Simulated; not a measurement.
Computed with DFT PBE, scalar-relativistic, plane waves, PAW. All cells share a 420 eV cutoff and Γ-centred k meshes spaced at most about 0.3 Å⁻¹ (about 0.25 or finer for metals, 2π included). No spin polarisation.

Each guess is relaxed in cell and atoms at zero pressure, on a coarse mesh first where it starts far from rest and then on a converged one. The steps can't lower the symmetry of the start, but it can rise. Energies are static (0 K, no zero-point motion).

Two unrelaxed guesses for Lu4SiF:

Guess 1.

```
Lu Si F
1.0
     0.00000    3.89100    3.89100
     3.89100    0.00000    3.89100
     3.89100    3.89100    0.00000
Lu Si F
4 1 1
Cartesian
  4.8622 4.8622 6.8107
  6.8107 4.8622 4.8622
  4.8622 6.8107 4.8622
  6.8107 6.8107 6.8107
  1.9455 1.9455 1.9455
  3.8910 3.8910 3.8910
```

Guess 2.

```
Lu Si F
1.0
     3.99524    0.00000    0.00000
    -1.99762    3.45998    0.00000
     0.00000    0.00000   10.23317
Lu Si F
4 1 1
Direct
  0.66667 0.33333 0.71800
  0.66667 0.33333 0.20175
  0.33333 0.66667 0.79825
  0.33333 0.66667 0.28200
  0.00000 0.00000 0.50000
  0.00000 0.00000 0.00000
```

Problem. Which guess leads to the lower structure, and by how much?

Solution. Guess 2 ends lower, by 1.04 eV/atom. Guess 1: F-43m at 19.6 Å³/atom → F-43m at 25.9 Å³/atom; Guess 2: P-3m1 at 23.6 Å³/atom → P-3m1 at 22.9 Å³/atom. Counting Lu or Si atoms around F (for each partner element, those within 1.25 times its shortest distance or 1.15 times the sum of covalent radii, where it is the nearest in units of that sum or under 1.3; the shortest distance is added where it is long for a bond), the end of guess 1 has F 12 from 3.5 Å and the end of guess 2 has F 6. End of guess 1. Conventional cell: a = 8.535 Å. Lu is surrounded by 6 Lu at 2.98–3.05 Å, 3 Si at 3.53 Å and 3 F at 3.54 Å; around Si lie 12 Lu at 3.53 Å and 4 F at 3.70 Å; F has 12 Lu at 3.54 Å and 4 Si at 3.70 Å (long contacts). End of guess 2. Conventional cell: a = 3.614 Å, c = 12.128 Å. Lu on its first site is surrounded by 3 Si at 2.84 Å and 9 Lu at 3.44–3.61 Å; Si has 6 Lu at 2.84 Å; F is surrounded by 6 Lu at 2.52 Å; 1 more site not described.

Ends held by symmetry can be saddle points.
